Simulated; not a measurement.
**GdPd2P2 (I4/mmm): equation of state**

The task here is to estimate one member of a computed series from the others.

Method: DFT PBE+U (U_eff = 6 eV on Gd 4f), scalar-relativistic, plane waves, PAW.

These runs use a low cutoff (300 eV) and a coarse mesh on purpose, to show what cheap settings give: their numbers aren't properties of the material.

### The system as given

Symmetry: I4/mmm, No. 139, tetragonal system. Conventional cell: a = 4.170 Å, b = 4.170 Å, c = 9.760 Å, α = 90.00°, β = 90.00°, γ = 90.00°. Around Gd (site symmetry 4/mmm) lie 8 P at 3.15 Å and 8 Pd at 3.21 Å. P (site symmetry 4mm) has 1 P at 2.22 Å and 4 Pd at 2.47 Å and 4 Gd at 3.15 Å as nearest neighbours. Pd (site symmetry -4m2) is surrounded by 4 P at 2.47 Å.

Structure file:

```
Gd P Pd
1.0
     2.08542    2.08467   -4.87989
     2.08542   -2.08467   -4.87989
    -8.34119    0.00000    0.00021
Gd P Pd
2 4 4
Direct
  0.00000 0.00000 0.00000
  0.00000 0.00000 0.50000
  0.61395 0.61395 0.80696
  0.38605 0.38605 0.69304
  0.61395 0.61395 0.30696
  0.38605 0.38605 0.19304
  0.75004 0.75004 0.62499
  0.24996 0.24996 0.87501
  0.75004 0.75004 0.12499
  0.24996 0.24996 0.37501
```

This cell comes from an earlier session at PBE+U (U_eff = 6 eV on Gd 4f): 16.971 Å³/atom at 0.00 GPa, on a 4×4×2 mesh. The large moments point both ways and cancel.

Volume factors to run: 0.980, 1.020, 0.960, 1.040.

Set-up of the first run:

The input, input.yaml:

```yaml
crystal:
  lattice:
    - [2.0714264016, 2.0706816734, -4.8471418226]
    - [2.0714264016, -2.0706816734, -4.8471418226]
    - [-8.2852064646, 0.0, 0.0002067173]
  atoms:
    - { symbol: Gd, position: [0.0, 0.0, 0.0], spin: 7.79 }
    - { symbol: P, position: [-0.3860503094, -0.3860503094, -0.1930396445] }
    - { symbol: P, position: [-0.6139498725, -0.6139498725, -0.3069607798] }
    - { symbol: Pd, position: [-0.2499556356, -0.2499556356, -0.3750077453] }
    - { symbol: Pd, position: [0.2499557184, -0.7500442816, -0.1249921533] }
    - { symbol: Gd, position: [0.0, 0.0, 0.5], spin: -7.79 }
    - { symbol: P, position: [-0.3860501275, -0.3860501275, 0.3069607798] }
    - { symbol: P, position: [-0.6139496906, -0.6139496906, 0.1930396445] }
    - { symbol: Pd, position: [-0.2499557184, -0.2499557184, 0.1249921533] }
    - { symbol: Pd, position: [0.2499556356, -0.7500443644, 0.3750077453] }
basis:
  ecutwfc: 300
  ecutrho_ratio: 4
kpoints:
  mp_grid: { grid: [4, 4, 2] }
hamiltonian:
  xc: pbe
  hubbard:
    sites:
      - { species: Gd, l: f, u_eff: 6.0, starting_ns: start.occupation_matrices }
    ns_hold: { iters: 6 }
scf:
  occupations: { method: gaussian, width: 0.05 }
  lower_state_search: "off"
output:
  forces: true
  stress: true
  eigenvalues: true
  populations: true
magnetization:
  spin_polarized: true
relax:
  f_tol: 0.01
  max_steps: 40
  cell: { stress_tol: 0.1, fix: [volume] }
```

start.occupation_matrices holds the open shells' occupation matrices from the neighbouring geometry.

Started as:

```console
$ dft run input.yaml --threads 4 --pin off --max-ram 10240MiB --backend cpu --events-out ev --progress --plain --runs-dir out
```

Steps of the session up to this table: At 0.980 of the relaxed volume; Scaling the volume by 1.020; Scaling the volume by 0.960; Scaling the volume by 1.040.

One of the session's tables, all rows but one given; the rest of the session is left out.

It belongs to the step «Energy and pressure against volume». 

| volume (Å³/atom) | energy (meV/atom) | pressure (GPa) |
| --- | --- | --- |
| 16.292 | 10.62 | 5.88 |
| 16.631 | ? | ? |
| 16.971 | 0.00 | 0.00 |
| 17.310 | 1.12 | -2.57 |
| 17.650 | 11.09 | -4.82 |

Q: Estimate the row for volume (Å³/atom) = 16.631 from the others.

Worked estimate for «energy (meV/atom)». A straight line through the neighbours (16.292, 10.62) and (16.971, 0.00) gives 10.62 + (0.00 − 10.62) × (16.631 − 16.292) / (16.971 − 16.292) = 5.32; a parabola fitted to 3 rows on both sides gives 3.17.

The run gave: energy (meV/atom): 3.51; pressure (GPa): 2.76. In «energy (meV/atom)» the line misses by +1.81 and the parabola by -0.34.

Caveats from the session: Warnings in the runs' records: filled band counts differ across k points, cutoff below recommended, anti translation declined.

Time and hardware: 5 of the runs behind this (inputs of 10 atoms) took 15 to 21 s of wall time each (median 17 s), on 4 threads of AMD EPYC 9R45 (Zen 5). The hosts were shared, so the times are rough. The program was a development build.
